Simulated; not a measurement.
Input, command and steps of a relaxation.

```yaml
crystal:
  lattice:
    - [4.6322516048, 0.0, 0.0]
    - [0.0, 6.5509930438, 0.0]
    - [0.0, 0.0, 25.9483774072]
  atoms:
    - { symbol: La, position: [0.5, 0.0, 0.3275734689] }
    - { symbol: Sb, position: [0.5, 0.5, 0.3275734689] }
    - { symbol: La, position: [0.0, 0.5, 0.4168324528] }
    - { symbol: Sb, position: [0.0, 0.0, 0.4168324528] }
    - { symbol: La, position: [0.5, 0.0, 0.510714616] }
    - { symbol: Sb, position: [0.5, 0.5, 0.5088119566] }
    - { symbol: La, position: [0.0, 0.5, 0.5901745686] }
    - { symbol: Sb, position: [0.0, 0.0, 0.5972233676] }
    - { symbol: H, position: [0.5, 0.75, 0.57795434] }
basis:
  ecutwfc: 420
kpoints:
  mp_grid: { grid: [6, 5, 1] }
hamiltonian:
  xc: pbe
scf:
  occupations: { method: gaussian, width: 0.1 }
output:
  forces: true
  eigenvalues: true
  write_density: true
  write_potential: true
  elf: true
  volumetric_format: npy
relax:
  adjacent_minimum: "off"
  f_tol: 0.03
  max_steps: 70
  constraints: [{ sites: [0, 1, 2, 3] }]
efield:
  axis: 3
  dipole_correction: true
  ramp_width: 0.04
```

```bash
dft run input.yaml --threads 4 --pin off --max-ram 10240MiB --backend cpu --events-out ev --progress --plain --runs-dir out
```

These are results of DFT PBE, scalar-relativistic, plane waves, PAW, not measurements.

Of 20 frames 7 are shown, positions in Å and forces in eV/Å; the SCF threshold varies from step to step.

```xyz
9
Lattice="4.6323 0.0000 0.0000 0.0000 6.5510 0.0000 0.0000 0.0000 25.9484" Properties=species:S:1:pos:R:3:forces:R:3 pbc="T T T" step=1 free_energy_over_end_meV_per_atom=59.61
La    2.3161    0.0000    8.5000    0.0000   -0.0170    1.0680
Sb    2.3161    3.2755    8.5000    0.0000    0.0130   -0.0050
La    0.0000    3.2755   10.8161    0.0000    0.0180   -0.3500
Sb    0.0000    0.0000   10.8161    0.0000    0.0580   -0.5530
La    2.3161    0.0000   13.2522    0.0000   -0.1780   -0.0310
Sb    2.3161    3.2755   13.2028    0.0000   -0.2740   -0.6010
La    0.0000    3.2755   15.3141    0.0000    0.5050   -0.0240
Sb    0.0000    0.0000   15.4970    0.0000    0.1010    0.2270
H     2.3161    4.9132   14.9970    0.0000   -0.2260    0.2700
9
Lattice="4.6323 0.0000 0.0000 0.0000 6.5510 0.0000 0.0000 0.0000 25.9484" Properties=species:S:1:pos:R:3:forces:R:3 pbc="T T T" step=4 free_energy_over_end_meV_per_atom=22.82
La    2.3161    0.0000    8.5000    0.0000   -0.0250    1.0910
Sb    2.3161    3.2755    8.5000    0.0000    0.0090   -0.2070
La    0.0000    3.2755   10.8161    0.0000   -0.0550   -0.3020
Sb    0.0000    0.0000   10.8161    0.0000    0.0410   -0.5330
La    2.3161   -0.0707   13.3304    0.0000    0.0450    0.0560
Sb    2.3161    3.1776   13.0401    0.0000    0.0470   -0.1050
La    0.0000    3.7266   15.2647    0.0000   -0.1370   -0.0070
Sb    0.0000    0.4662   15.5146    0.0000    0.1580   -0.0070
H     2.3161    4.7698   15.2877    0.0000   -0.0840    0.0140
9
Lattice="4.6323 0.0000 0.0000 0.0000 6.5510 0.0000 0.0000 0.0000 25.9484" Properties=species:S:1:pos:R:3:forces:R:3 pbc="T T T" step=7 free_energy_over_end_meV_per_atom=21.19
La    2.3161    0.0000    8.5000    0.0000   -0.0210    1.1000
Sb    2.3161    3.2755    8.5000    0.0000    0.0060   -0.2270
La    0.0000    3.2755   10.8161    0.0000   -0.0360   -0.3710
Sb    0.0000    0.0000   10.8161    0.0000    0.0560   -0.5210
La    2.3161   -0.0358   13.3502    0.0000    0.0360   -0.0180
Sb    2.3161    3.2191   13.0027    0.0000   -0.0240   -0.0130
La    0.0000    3.7124   15.2477    0.0000   -0.0010    0.0420
Sb    0.0000    0.5254   15.5015    0.0000   -0.0160   -0.0030
H     2.3161    4.6622   15.3302    0.0000   -0.0010    0.0120
9
Lattice="4.6323 0.0000 0.0000 0.0000 6.5510 0.0000 0.0000 0.0000 25.9484" Properties=species:S:1:pos:R:3:forces:R:3 pbc="T T T" step=11 free_energy_over_end_meV_per_atom=20.14
La    2.3161    0.0000    8.5000    0.0000   -0.0160    1.0750
Sb    2.3161    3.2755    8.5000    0.0000   -0.0050   -0.2400
La    0.0000    3.2755   10.8161    0.0000   -0.0410   -0.2720
Sb    0.0000    0.0000   10.8161    0.0000    0.0550   -0.5580
La    2.3161   -0.0335   13.3158    0.0000    0.0230   -0.0590
Sb    2.3161    3.2136   13.0204    0.0000    0.0250    0.0140
La    0.0000    3.6163   15.3217    0.0000    0.0160   -0.0130
Sb    0.0000    0.4311   15.4732    0.0000   -0.0130    0.0080
H     2.3161    4.3923   15.5606    0.0000   -0.0440    0.0460
9
Lattice="4.6323 0.0000 0.0000 0.0000 6.5510 0.0000 0.0000 0.0000 25.9484" Properties=species:S:1:pos:R:3:forces:R:3 pbc="T T T" step=14 free_energy_over_end_meV_per_atom=9.24
La    2.3161    0.0000    8.5000    0.0000   -0.0050    0.9820
Sb    2.3161    3.2755    8.5000    0.0000   -0.0170   -0.2850
La    0.0000    3.2755   10.8161    0.0000    0.0170   -0.1360
Sb    0.0000    0.0000   10.8161    0.0000    0.0640   -0.6760
La    2.3161    0.0456   13.2087    0.0000    0.0120   -0.0460
Sb    2.3161    3.2966   13.0511    0.0000    0.0770    0.0270
La    0.0000    3.5466   15.4193    0.0000    0.0640    0.0290
Sb    0.0000    0.3481   15.3994    0.0000   -0.0860   -0.0020
H     2.3161    3.9680   15.9542    0.0000   -0.1260    0.1080
9
Lattice="4.6323 0.0000 0.0000 0.0000 6.5510 0.0000 0.0000 0.0000 25.9484" Properties=species:S:1:pos:R:3:forces:R:3 pbc="T T T" step=17 free_energy_over_end_meV_per_atom=0.62
La    2.3161    0.0000    8.5000    0.0000   -0.0020    0.9320
Sb    2.3161    3.2755    8.5000    0.0000   -0.0030   -0.2890
La    0.0000    3.2755   10.8161    0.0000    0.0440    0.0140
Sb    0.0000    0.0000   10.8161    0.0000    0.0300   -0.6870
La    2.3161    0.0554   13.1849    0.0000   -0.0020    0.0120
Sb    2.3161    3.3303   13.1019    0.0000   -0.0030    0.0100
La    0.0000    3.4020   15.5355    0.0000   -0.0130   -0.0080
Sb    0.0000    0.1381   15.4026    0.0000   -0.0200    0.0040
H     2.3161    3.4727   16.2510    0.0000   -0.0310    0.0120
9
Lattice="4.6323 0.0000 0.0000 0.0000 6.5510 0.0000 0.0000 0.0000 25.9484" Properties=species:S:1:pos:R:3:forces:R:3 pbc="T T T" step=20 free_energy_over_end_meV_per_atom=0.00
La    2.3161    0.0000    8.5000    0.0000    0.0000    0.9330
Sb    2.3161    3.2755    8.5000    0.0000    0.0000   -0.2880
La    0.0000    3.2755   10.8161    0.0000    0.0030    0.0310
Sb    0.0000    0.0000   10.8161    0.0000    0.0020   -0.6740
La    2.3161    0.0043   13.1915    0.0000    0.0000   -0.0010
Sb    2.3161    3.2798   13.1083    0.0000    0.0000   -0.0010
La    0.0000    3.2854   15.5446    0.0000   -0.0010    0.0010
Sb    0.0000    0.0107   15.4120    0.0000   -0.0020   -0.0010
H     2.3161    3.2904   16.2721    0.0000   -0.0020   -0.0010
```

Time: 9.2 min on 4 threads of Arm Neoverse V1, on a shared host, peak memory 1.7 GiB.

Spin-orbit coupling is left out, which matters for the bands of heavy elements. The rocksalt structure is a prototype's; whether LaSb takes it wasn't checked.
